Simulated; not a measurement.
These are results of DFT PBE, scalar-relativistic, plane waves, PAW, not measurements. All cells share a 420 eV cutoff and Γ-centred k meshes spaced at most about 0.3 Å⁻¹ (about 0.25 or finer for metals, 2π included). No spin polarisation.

These are static total energies at zero pressure.

Question: Order these relaxed structures of HfB2W3 by energy, lowest first, with the energy over the lowest of them.
1.

```
CELL_PARAMETERS angstrom
3.93713 0.00000 0.00000
0.00000 3.93713 0.00000
0.00000 0.00000 5.55377
ATOMIC_POSITIONS crystal
Hf 0.00000 0.00000 0.50000
B 0.00000 0.50000 0.22874
B 0.50000 0.00000 0.77126
W 0.50000 0.50000 0.00000
W 0.00000 0.00000 0.00000
W 0.50000 0.50000 0.50000
```

2.

```
CELL_PARAMETERS angstrom
4.10635 0.00000 0.00000
-2.05317 3.55620 0.00000
0.00000 0.00000 5.86149
ATOMIC_POSITIONS crystal
Hf 0.00000 0.00000 0.00000
B 0.66667 0.33333 0.26319
B 0.33333 0.66667 0.73681
W 0.00000 0.00000 0.50000
W 0.66667 0.33333 0.67322
W 0.33333 0.66667 0.32678
```

Answer: 1 (0 meV/atom), 2 (99 meV/atom). Forms: cell 1 P-4m2; cell 2 P-3m1. Counting B atoms around Hf and W (those within 1.25 times the shortest such distance or 1.15 times the sum of covalent radii; a slash parts the counts of unlike sites): cell 1 has Hf 4, W 4; cell 2 has Hf 6, W 4/6. Both come from invented guesses. The lowest form computed isn't among them: it has space group P6/mmm (No. 191), 14.2 Å³/atom and lies 0.31 eV/atom below the best shown. Even the lowest of the cells shown lies +0.25 eV/atom against the elements.

These runs have no spin–orbit coupling, which can matter for Hf and W. Cells relaxed within their symmetry can be saddle points. Some candidate types were left out of the draw beforehand, so a known form may be missing.
